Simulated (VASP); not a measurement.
# VASP inputs for GeSe (strained rocksalt)

INCAR

```
LCHARG = .FALSE.
LWAVE = .FALSE.
ISMEAR = -1
LASPH = .TRUE.
GGA = PE
LREAL = .FALSE.
ENCUT = 520
ISIF = 2
NELM = 120
SIGMA = 0.02
EDIFF = 1E-7
IBRION = -1
PREC = Accurate
NSW = 0
NBANDS = 17
```

KPOINTS

```
KPOINTS created by Atomic Simulation Environment
0
Gamma
8 8 8
0 0 0
```

KPOINTS_OPT

```
special points
6
Reciprocal
0.0000000000 0.0000000000 0.0000000000 1
0.5000000000 0.0000000000 0.5000000000 1
0.6250000000 0.2500000000 0.6250000000 1
0.3750000000 0.3750000000 0.7500000000 1
0.5000000000 0.5000000000 0.5000000000 1
0.5000000000 0.2500000000 0.7500000000 1
```

POSCAR

```
Ge Se
 1.0000000000000000
     0.0000000000000000    2.8671083763000000    2.8671083763000000
     2.8671083763000000    0.0000000000000000    2.8671083763000000
     2.8671083763000000    2.8671083763000000    0.0000000000000000
 Ge  Se
   1   1
Cartesian
  0.0000000000000000  0.0000000000000000  0.0000000000000000
  2.8671083763000000  2.8671083763000000  2.8671083763000000
```

VASP ran with the recommended PBE PAW datasets (20 valence electrons in the cell).

Problem. Predict the results.

Solution. gap between bands v and c 0.06 eV; least direct gap 0.06 eV; pressure -1.9 GPa.

Band v is the last that the valence electrons fill when counted band by band, and c is the next. Levels in eV from the top of v:

| point | v−1 | v | c | c+1 |
| --- | --- | --- | --- | --- |
| Γ | -2.14 | -2.14 | 3.89 | 3.89 |
| X | -3.85 | -3.85 | 3.09 | 5.28 |
| K | -3.34 | -2.89 | 3.37 | 3.44 |
| L | -1.89 | 0.00 | 0.06 | 0.72 |
| W | -5.07 | -0.92 | 1.11 | 5.34 |

The PBE single point behind this (2 atoms in its input) needed 12 s of wall time on one MPI rank of Intel Xeon 6975P-C. Launch command: `mpirun -np 1 vasp_std`. The host was shared with other jobs.
